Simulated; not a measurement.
**Where the states of GeSe lie**

```
CELL_PARAMETERS angstrom
0.00000 3.17243 3.17243
3.17243 0.00000 3.17243
3.17243 3.17243 0.00000
ATOMIC_POSITIONS crystal
Ge 0.00000 0.00000 0.00000
Se 0.25000 0.25000 0.25000
```

The structure comes from a relaxation in the same program, started in the zincblende type, and has space group F-43m. Whether it is a known phase or the ground state wasn't checked.

The calculation used an electronic-structure code, DFT, PBE, all-electron LAPW, scalar-relativistic.

The runs use a Γ-centred 10×10×10 k mesh, Fermi–Dirac smearing of 0.08 eV, basis error target 0.5 meV/atom, no spin polarisation.

States per eV and cell, averaged over 0.6 eV, from -8.8 to 4.2 eV, with energies (bin centres) from the Fermi level; empty bins are left out. 

```json
{"E (eV)": "-8.6", "total": "1.36"}
{"E (eV)": "-8.0", "total": "1.32"}
{"E (eV)": "-7.4", "total": "0.42"}
{"E (eV)": "-6.8", "total": "0.18"}
{"E (eV)": "-6.2", "total": "0.05"}
{"E (eV)": "-4.4", "total": "1.02"}
{"E (eV)": "-3.8", "total": "2.57"}
{"E (eV)": "-3.2", "total": "2.48"}
{"E (eV)": "-2.6", "total": "0.60"}
{"E (eV)": "-2.0", "total": "0.50"}
{"E (eV)": "-1.4", "total": "0.90"}
{"E (eV)": "-0.8", "total": "1.56"}
{"E (eV)": "-0.2", "total": "0.37"}
{"E (eV)": "0.4", "total": "0.47"}
{"E (eV)": "1.0", "total": "0.98"}
{"E (eV)": "1.6", "total": "1.84"}
{"E (eV)": "2.2", "total": "1.47"}
{"E (eV)": "2.8", "total": "2.27"}
{"E (eV)": "3.4", "total": "2.05"}
{"E (eV)": "4.0", "total": "0.85"}
```

The run behind this (2 atoms in its input) needed 42 s of wall time on one thread of Arm Neoverse V1. Launch command: `dft run input.yaml --threads 1 --pin off --max-ram 2048MiB --backend cpu --events-out ev --progress --plain --runs-dir out`. The host was shared, and the program was a development build.
